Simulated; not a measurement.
# YNbO4: forces, levels, charges and fields

One self-consistent run on YNbO4 (a known structure type filled with other elements, at an estimated volume), nothing relaxed, to see gap or metal, charges, bonding, and the stress on the cell.

All numbers below are computed with an electronic-structure code (DFT, r2SCAN, no spin polarisation, plane waves, PAW).

## (1) The structure

Symmetry: C2/c, No. 15, monoclinic system. Conventional cell: a = 7.159 Å, b = 11.141 Å, c = 5.159 Å, α = 90.00°, β = 131.36°, γ = 90.00°. Around Y (site symmetry 2) lie 8 O at 2.35 to 2.45 Å. Nb (site symmetry 2) has 4 O at 1.88 to 1.96 Å as nearest neighbours. Around O (site symmetry 1) lie 2 Nb at 1.96 to 2.46 Å and 2 Y at 2.37 to 2.45 Å. O (site symmetry 1) is surrounded by 1 Nb at 1.88 Å and 2 Y at 2.35 to 2.41 Å.

Its coordinates follow in the input file.

Its first density is an earlier solution for the same cell, read from a checkpoint.

## (2) Self-consistent run

input.yaml

```yaml
crystal:
  lattice:
    - [-0.4103681, 0.0, 5.14273772]
    - [5.39099646, 0.0, 0.0]
    - [2.49031367, 5.57028939, 2.57136886]
  atoms:
    - { symbol: "Y", position: [0.87901, 0.12901, 0.24198] }
    - { symbol: "Y", position: [0.12099, 0.87099, 0.75802] }
    - { symbol: Nb, position: [0.35628, 0.60628, 0.28744] }
    - { symbol: Nb, position: [0.64372, 0.39372, 0.71256] }
    - { symbol: O, position: [0.49157, 0.28591, 0.43614] }
    - { symbol: O, position: [0.07229, 0.77795, 0.43614] }
    - { symbol: O, position: [0.50843, 0.71409, 0.56386] }
    - { symbol: O, position: [0.92771, 0.22205, 0.56386] }
    - { symbol: O, position: [0.78732, 0.44772, 0.9203] }
    - { symbol: O, position: [0.29238, 0.13198, 0.9203] }
    - { symbol: O, position: [0.21268, 0.55228, 0.0797] }
    - { symbol: O, position: [0.70762, 0.86802, 0.0797] }
  symmetry: { tolerance: 0.0003 }
kpoints:
  mp_grid: { grid: [5, 5, 5], shift: [0, 0, 0] }
  band_path:
    path:
      - [0.0, 0.0, 0.0]
      - [0.5, -0.5, 0.0]
      - [0.5, -0.5, -0.33930408]
      - [0.5, 0.5, 0.33930408]
      - [0.5, 0.5, 0.5]
      - [0.0, 0.0, 0.0]
      - [0.0, 0.0, -0.5]
      - [0.5, 0.0, 0.0]
      - [0.0, 0.0, 0.0]
      - [0.0, 0.5, 0.0]
    npoints: 6
magnetization:
  spin_polarized: false
scf:
  occupations: { method: fermi_dirac }
  lower_state_search: "off"
  max_iter: 200
hamiltonian:
  pseudopotentials: { kind: paw }
  xc: r2scan
basis:
  ecutwfc: 500
  fft_grid_basis: typed
output:
  forces: true
  stress: true
  eigenvalues: true
  bader: true
  populations: true
  elf: true
  write_potential: true
  volumetric_format: npy
  dos:
    e_range: [-12, 8]
    de: 0.05
    projected: { site_lists: { Nb: [Nb], O: [O], "Y": ["Y"] } }
checkpoint:
  read: saved_state
```

What does the calculation give? Wanted: largest force; pressure; gap; least direct gap; Bader charges.

**Answer**, as computed:

```
           quantity                                  value
      largest force                        0.559 eV/Å on O
           pressure                               -9.0 GPa
gap (mesh and path)                      3.94 eV, indirect
   least direct gap                                4.08 eV
      Bader charges  Y +2.32, Nb +2.79, O -1.31 to -1.25 e
```

It is gapped: 3.94 eV, with the least direct gap at 4.08 eV; within 0.7 eV of the edges the states project mainly on O p (95 %) below and Nb d (69 %) and O p (20 %) above. A semilocal functional usually gives too small a gap. Nb loses most charge (+2.79 e on average) and O gains most (-1.28 e). The pressure of -9.0 GPa says the cell is too large, and unequal principal stresses would change its shape. With forces up to 0.56 eV/Å (on O), a relaxation would move the atoms.

The run behind this (12 atoms in its input) took 2.5 min on one thread (processor not recorded). The program was a development build.
